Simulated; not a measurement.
# One structure, 4 elements: Os3C, SiOs3, GeOs3, SnOs3

Plane-wave DFT with scalar-relativistic PAW potentials, cutoff 420 eV, Γ-centred meshes chosen by cell and gap, Gaussian smearing with energies taken to zero width. Every cell was relaxed (cell and atoms) in a run of its own, within the symmetry of its start. Functional: PBE.

All members share space group Fm-3m and the same sites; only the element on one set of sites changes (C, Si, Ge, Sn). Members needn't be the stable form of their composition. Energies over the elements, where given, are against the elements' standard states in the same functional (H₂, N₂, O₂ and halogens uncorrected, Hg as a solid). The first member:

Space group Fm-3m (No. 225). a = 5.939 Å, b = 5.939 Å, c = 5.939 Å, α = 90.00°, β = 90.00°, γ = 90.00°
```
atom site symmetry x y z
  Os    4b m-3m  0.5000  0.0000  0.0000
  Os    8c      -43m  0.2500  0.7500  0.7500
   C    4a m-3m  0.0000  0.0000  0.0000
```

```tsv
compound	V (Å³/atom)	a (Å)	energy over elements (eV/atom)
Os3C	13.09	5.939	1.595
GeOs3	14.71	6.175	0.640
SnOs3	15.91	6.338	0.813
```

Q: Predict the member with Si.

A: V (Å³/atom) 14.13, a (Å) 6.093, energy over elements (eV/atom) 0.467. Interpolating linearly in period between C and Ge would give 13.90 Å³/atom (1.6 % too small), with 1.118 eV/atom over the elements. Over the whole series the volume grows at each step down the group; all are metallic on the mesh; none is bound against its elements in this structure, and Si comes closest.

Spin-orbit coupling is left out, which matters for the bands of heavy elements.

Cost: 9 timed runs behind this (inputs of 2 to 4 atoms) took 1.4 to 25 s of wall time each (median 9.8 s), on one thread of Intel Xeon 6975P-C (Granite Rapids) or Intel Xeon at 2.6 GHz (Ice Lake), where recorded. Launch command of the longest: `dft run input.yaml --threads 1 --pin off --max-ram 2560MiB --backend cpu --events-out ev --progress --plain --runs-dir out`. Some hosts were shared, and the program was a development build.
